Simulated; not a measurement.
All numbers below come from DFT PBE, scalar-relativistic, plane waves, PAW. All cells share a 420 eV cutoff and Γ-centred k meshes spaced about 0.3 Å⁻¹ or finer (0.25 for metals, 2π included). No spin polarisation.

The zero of energy is the elements' standard structures at the same level; no fitted shifts are applied.

Temperature and zero-point effects are left out. Kohn–Sham gaps at this level usually fall short of measured ones. The reference forms of S and Se are held partly by dispersion forces, which this level lacks.

The competitors are the elements and 21 reference phases of this chemical system (from databases or known types, among them Cd2S, Cd2SeS, CdS, CdS2, CdSe, CdSe2, Zn2SeS, Zn3Cd), relaxed at the same level; other known phases may be missing.

Question: Find a crystal containing Zn, Cd, Se and S that lies within 0.1 eV/atom of the hull of database phases or under it, with a gap near 1.4 eV.

Answer: Zn₂CdSeS₂, space group Cmc2_1 (No. 36), at -0.734 eV/atom against the elements, with a gap of 1.38 eV on its mesh. Zn has 3 S at 2.36–2.37 Å and 1 Se at 2.49 Å; Cd is surrounded by 2 S at 2.57 Å and 2 Se at 2.67 Å; around Se lie 2 Zn at 2.49 Å and 2 Cd at 2.67 Å; S is surrounded by 3 Zn at 2.36–2.37 Å and 1 Cd at 2.57 Å.

```cif
data_structure
_symmetry_space_group_name_H-M 'Cmc2_1'
_symmetry_Int_Tables_number 36
_cell_length_a 12.1446
_cell_length_b 6.9537
_cell_length_c 6.5365
_cell_angle_alpha 90.000
_cell_angle_beta 90.000
_cell_angle_gamma 90.000
_cell_volume 552.00
loop_
_atom_site_label
_atom_site_type_symbol
_atom_site_symmetry_multiplicity
_atom_site_Wyckoff_symbol
_atom_site_fract_x
_atom_site_fract_y
_atom_site_fract_z
_atom_site_occupancy
Zn1 Zn 8 b 0.82416 0.65797 0.50476 1
Cd1 Cd 4 a 0.00000 0.18292 0.48620 1
Se1 Se 4 a 0.00000 0.80885 0.39465 1
S1 S 8 b 0.67934 0.84404 0.36731 1
```

The lowest competing mixture:

```csv
phase,space group,source,share of atoms,ΔE_f (eV/atom)
CdSe,F-43m (No. 216),Materials Project,0.3333,-0.633
ZnS,F-43m (No. 216),COD,0.6667,-0.822
```

The candidate lies 25 meV/atom above it. The candidate matches no cell in the subsets of the Crystallography Open Database and the Materials Project at hand. That margin is within the range where metastable phases are often made. Phonons aren't part of this comparison. The answer needn't be unique; the calculation gave this one.
